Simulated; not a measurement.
CdTe in the wurtzite structure: an output whose functional has been blanked. The cell was relaxed with r2SCAN and then strained (epitaxial +3.0 % in the xy plane, free normal strain -2.34 %), with the atoms relaxed again with r2SCAN; k points keep the names of the unstrained zone.

```
Cd Te
1.0
     4.77313    0.00000    0.00000
    -2.38657    4.13365    0.00000
     0.00000    0.00000    7.41843
Cd Te
2 2
Direct
  0.33333 0.66667 0.99505
  0.66667 0.33333 0.49505
  0.33333 0.66667 0.37995
  0.66667 0.33333 0.87995
```

```
scf.n_extra_bands = 10 over 72 filled bands (N_el = 72.0): the run solves 82 bands
Crystal: 4 atoms, lattice volume = 146.369 Å³
Basis set: ecut = 500 eV, 3717 PW (Γ)
Symmetry: 12 space group operations + 12 with time reversal
Magnetic group: BNS 186.204 (UNI 1434)
k-points: 21 of 144 (time reversal used)
SCF converged after 8 iterations
Free energy (F): -30489.262039 eV
Fermi energy:    6.938896 eV
--- Per-component energies (eV) ---
  E_band       = -1713.298044
  E_kinetic    = 1369.894206
  E_local      = -11185.775268
  E_nonlocal   = -553.954633
  E_hartree    = 5613.917530
  E_xc         = -565.963184
  E_vxc        = -713.790558
  E_paw        = -17545.744771
  E_vpaw       = -1905.964254
  E_vtau       = 48.465443
  E_ewald      = -7621.100369
  E_core_change = -0.535485
--- Forces (eV/Å), atoms counted from 1 ---
  atom   1  Cd      0.00000      0.00000      0.00329
  atom   2  Cd      0.00000      0.00000      0.00329
  atom   3  Te      0.00000      0.00000    -0.00330
  atom   4  Te      0.00000      0.00000    -0.00330
--- Stress (GPa, compression-positive) ---
       -1.987951       0.000000       0.000000
        0.000000      -1.987951       0.000000
        0.000000       0.000000       0.026581
  P = ⅓ Tr σ = -1.3164 GPa (-13.164 kbar)
--- Band table (eV; the first three rows and the last of 21) ---
  k-point 0: bands = […, 5.6154, 5.6154, 5.6462, 5.6462, 6.4279, 6.4279, 6.5351, 6.5351, 7.3426, 7.3426, 7.8319, 7.8319, 10.9511, 10.9511, …]
  k-point 1: bands = […, 5.2313, 5.2313, 5.7229, 5.7229, 5.8753, 5.8753, 6.2956, 6.2956, 7.9999, 7.9999, 8.2126, 8.2126, 11.0479, 11.0479, …]
  k-point 2: bands = […, 5.5024, 5.5024, 5.5024, 5.5024, 5.9970, 5.9970, 5.9970, 5.9970, 8.3860, 8.3860, 8.3860, 8.3860, 11.4119, 11.4119, …]
  k-point 20: bands = […, 3.8023, 3.8023, 4.1258, 4.1258, 5.2994, 5.2994, 5.4486, 5.4486, 9.6279, 9.6279, 9.7412, 9.7412, 11.7289, 11.7289, …]
```

The file bands.tsv (bands near the Fermi energy, numbered from 0, rounded):
```tsv
# k_distance	band_62	band_63	band_64	band_65	band_66	band_67	band_68	band_69	band_70	band_71	band_72	band_73	band_74	band_75	band_76	band_77	band_78	band_79
# fermi_ev = 6.938896
# [0, 0, 0] at k_distance = 0.000000
# [0.5, 0, 0] at k_distance = 0.760004
# [0.3333333333, 0.3333333333, 0] at k_distance = 1.198792
# [0, 0, 0.5] at k_distance = 2.173205
# [0.5, 0, 0.5] at k_distance = 2.933209
# [0.3333333333, 0.3333333333, 0.5] at k_distance = 3.371998
# levels_relative_to = fermi_ev
0.000	-1.811	-1.811	-1.323	-1.323	-1.293	-1.293	-0.511	-0.511	-0.404	-0.404	0.404	0.404	0.893	0.893	4.012	4.012	4.237	4.237
0.760	-4.179	-4.179	-3.149	-3.149	-2.483	-2.483	-1.981	-1.981	-1.355	-1.355	1.864	1.864	2.368	2.368	3.903	3.903	4.960	4.960
1.199	-4.273	-4.273	-3.543	-3.543	-2.592	-2.496	-2.496	-2.315	-2.112	-2.112	3.241	3.241	3.278	3.690	3.780	3.780	5.832	5.832
2.173	-3.130	-3.130	-1.436	-1.436	-1.436	-1.436	-0.942	-0.942	-0.942	-0.942	1.447	1.447	1.447	1.447	4.473	4.473	4.473	4.473
2.933	-4.767	-4.767	-2.153	-2.153	-2.153	-2.153	-1.699	-1.699	-1.699	-1.699	1.982	1.982	1.982	1.982	3.541	3.541	3.541	3.541
3.372	-4.624	-4.624	-3.137	-3.137	-2.813	-2.813	-1.640	-1.640	-1.490	-1.490	2.689	2.689	2.802	2.802	4.790	4.790	4.795	4.795
```
In order the rows are Γ, M, K, A, L, H.

**Question.** Which level of theory was used?
A. PBE
B. PBE+SOC
C. r2SCAN+SOC
D. HSE06+SOC

**Answer.** C. r2SCAN+SOC. The term E_vtau belongs to a meta-GGA, which reads the kinetic-energy density. There is no exchange loop, so no exact exchange. Each band holds one electron and the count is doubled, so the run is non-collinear with spin-orbit coupling. The r2SCAN+SOC gap is direct at Γ: 0.81 eV. Within one family of functionals the choice rests on the size of the gap and stress, not on a line of the log.

Wall time 7.3 s on 1 × NVIDIA H100 80GB HBM3 with 2 threads of AMD EPYC 7R13 Processor (Zen 3) (shared host), load about 0.6 per core; peak host memory 1.3 GiB.

No magnetic order and no zero-point or thermal motion; the cell was built from a prototype and may be hypothetical.
